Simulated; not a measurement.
Method: DFT PBE, scalar-relativistic, plane waves, PAW. All cells share a 420 eV cutoff and Γ-centred k meshes spaced about 0.3 Å⁻¹ or finer (0.25 for metals, 2π included). No spin polarisation.

Relaxed structures of HfB₅C₂, with energies over the first row. Coordination counts B or Hf atoms around C (for each partner element, those within 1.25 times its shortest distance or 1.15 times the sum of covalent radii, where it is the nearest in units of that sum or under 1.3; a slash parts the counts of unlike sites).

```
#  form                          sites  V (Å³/atom)  coordination  ΔE (meV/atom)
1  R-3m      Hf 3b; B 6c, 6c, 3a; C 6c          7.7           C 7              0
2  Immm          Hf 2a; B 2c, 8l; C 4h          9.6           C 5              6
3  P4mm  Hf 1b; B 1a, 2c, 2c; C 1b, 1b          8.1         C 4/5             21
4    C2  Hf 2a; B 2b, 2a, 2b, 4c; C 4c          9.3           C 5            113
```

A further structure, relaxed alike:

```yaml
crystal:
  lattice:
    - [2.58287, -1.62553, 0.00000]
    - [2.58287, 1.62553, 0.00000]
    - [-1.60657, 0.00000, 7.66067]
  atoms:
    - { symbol: Hf, position: [0.53398, 0.53398, 0.93857] }
    - { symbol: B, position: [0.92781, 0.92781, 0.12314] }
    - { symbol: B, position: [0.09559, 0.09559, 0.69236] }
    - { symbol: B, position: [0.88382, 0.38152, 0.48856] }
    - { symbol: B, position: [0.27440, 0.27440, 0.17792] }
    - { symbol: B, position: [0.38152, 0.88382, 0.48856] }
    - { symbol: C, position: [0.35231, 0.35231, 0.39389] }
    - { symbol: C, position: [0.76615, 0.76615, 0.67858] }
```

Q: Where does it fall in the ranking, and at what energy?

A: It is the lowest, 27 meV/atom below row 1, with space group Cm (No. 8) and 8.0 Å³/atom. Counting B or Hf atoms around C, this cell has C 5/8 and row 1 has C 7. This cell and row 1 both hold B–B nets. Hf has 3 B at 2.24–2.31 Å, 6 B at 2.52–2.66 Å, 1 C at 2.57 Å, 2 C at 2.75 Å and 4 Hf at 3.05 Å; around B on a site of symmetry m lie 1 B at 1.75 Å, 2 B at 1.90 Å and 3 Hf at 2.24–2.31 Å; B on a second site of symmetry m has 1 C at 1.68 Å, 2 B at 1.83 Å, 2 C at 1.86 Å and 3 Hf at 2.59–2.66 Å; C on its first site is surrounded by 5 B at 1.66–1.69 Å; 3 more sites not described.

Even the lowest cell shown lies +0.18 eV/atom against the elements' standard structures at this level. For metals, differences of a few meV/atom aren't resolved. These runs have no spin–orbit coupling, which can matter for Hf. The further cell has imaginary phonons (to 259i cm⁻¹), so it is a saddle point at this level. A kick in its own cell came back all the same. With atoms moved at random, row 2 (by 25 meV/atom) fell into a lower structure. Row 1, row 3 and row 4 had no clear such test and can be saddle points. Some structure types and database cells were kept out of the candidates from the start, so a known form may be missing.

Wall-clock times, where recorded: PBE cell relaxation (5 runs, 8 atoms), 21 to 65 s each on one thread; PBE phonon run, 28 min on 3 threads. They ran on AMD EPYC 9R45 (Zen 5). Launch command of the longest: `dft run input.yaml --threads 3 --pin off --max-ram 7680MiB --backend cpu --events-out ev --progress --plain --runs-dir out`. This isn't a like-for-like benchmark. The hosts were shared with other jobs. The program was a development build.
